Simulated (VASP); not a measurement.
The system is GaF.

```xyz
2
Lattice="0.0000 2.5770 2.5770 2.5770 0.0000 2.5770 2.5770 2.5770 0.0000" Properties=species:S:1:pos:R:3 pbc="T T T"
Ga    1.2885    1.2885    1.2885
F     0.0000    0.0000    0.0000
```

The cell was built by a generator and needn't be a form met in nature.

```yaml
Program: VASP 6.6.1
Task: relaxation of cell and atoms
Functional: r2SCAN
Dispersion: D3(BJ)
Potentials_or_basis: VASP PAW PBE potentials, release 64 (Ga_d, F)
Cutoff: 600 eV
k_mesh: 9 × 9 × 9
Occupations: gaussian, width 0.05 eV
Spin: no spin polarisation
```

At the start: pressure 11.6 GPa; volume 17.11 Å³/atom.

Problem. Where does the relaxation end?

Solution. Over 3 steps the energy falls by 150.5 meV/atom and the volume is 22.14 Å³/atom (+29.4 %); space group F-43m (No. 216, to 0.05 Å).

Step by step:
```
step  energy change (eV)  largest force (eV/Å)  pressure (GPa)  volume (Å³)
   1              0.0000                0.0000           11.64        34.23
   2             -0.2821                0.0000            2.83        40.76
   3             -0.3009                0.0000            0.05        44.28
```

Final structure:
```
Ga F
1.0
     0.00000    2.80797    2.80797
     2.80797    0.00000    2.80797
     2.80797    2.80797    0.00000
Ga F
1 1
Direct
  0.25000 0.25000 0.25000
  0.00000 0.00000 0.00000
```

Caveat: the volume moved by over 15 % at a fixed basis, so the end points are rough; the PAW data sets were made with another functional, which shifts forces and pressure a little.

The r2SCAN+D3(BJ) cell relaxation behind this (2 atoms in its input) took 4.9 min of wall time on one MPI rank of Intel Xeon Platinum 8488C (Sapphire Rapids). The command was `mpirun -np 1 vasp_std > vasp.out`. The host was shared with other jobs, which can slow a run.
